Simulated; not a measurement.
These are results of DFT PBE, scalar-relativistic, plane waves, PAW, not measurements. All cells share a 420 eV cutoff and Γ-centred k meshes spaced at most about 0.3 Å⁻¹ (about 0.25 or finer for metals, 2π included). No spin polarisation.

Temperature and zero-point effects are left out.

Two relaxed structures of Mg₃CdS₂:

A. Space group P-3m1 (No. 164), trigonal, a = 3.626 Å, c = 10.766 Å. Mg on a site of symmetry -3m is surrounded by 6 S at 2.59 Å and 12 Mg at 3.63–3.71 Å; Mg on a site of symmetry 3m has 3 S at 2.59 Å, 3 Cd at 3.13 Å and 9 Mg at 3.63–3.71 Å; Cd is surrounded by 6 Mg at 3.13 Å and 6 Cd at 3.63 Å; S is surrounded by 6 Mg at 2.59 Å.

B. Space group P3m1 (No. 156), trigonal, a = 3.645 Å, c = 11.218 Å. Around Mg on its first site lie 3 S at 2.64 Å, 3 Cd at 3.13 Å and 9 Mg at 3.65–3.73 Å; around Mg on its second site lie 6 S at 2.58–2.63 Å and 12 Mg at 3.65–3.73 Å; Mg on its third site is surrounded by 3 S at 2.57 Å and 1 Cd at 2.79 Å; Cd is surrounded by 1 Mg at 2.79 Å and 3 Mg at 3.13 Å; around S on its first site lie 6 Mg at 2.58–2.64 Å; 1 more site not described.

Question: Which form is favoured at zero pressure, and by what margin per atom?

Answer: A is lower, by 59 meV/atom. A has space group P-3m1 (No. 164), 20.4 Å³/atom and no gap on its mesh; B has space group P3m1 (No. 156), 21.5 Å³/atom and no gap. Counting S atoms around Cd and Mg (those within 1.25 times the shortest such distance or 1.15 times the sum of covalent radii, 1.27 where that leaves under three; a plus sign parts nearer from farther groups; the shortest distance is added where it exceeds 1.18 times the sum of covalent radii; a slash parts the counts of unlike sites), A has Mg 3/6, Cd 6 from 4.4 Å and B has Mg 3/6, Cd 1+3 from 3.9 Å. The denser one is the lower, and pressure would at first widen the difference. Both come from invented guesses.

Cells relaxed within their symmetry can be saddle points.
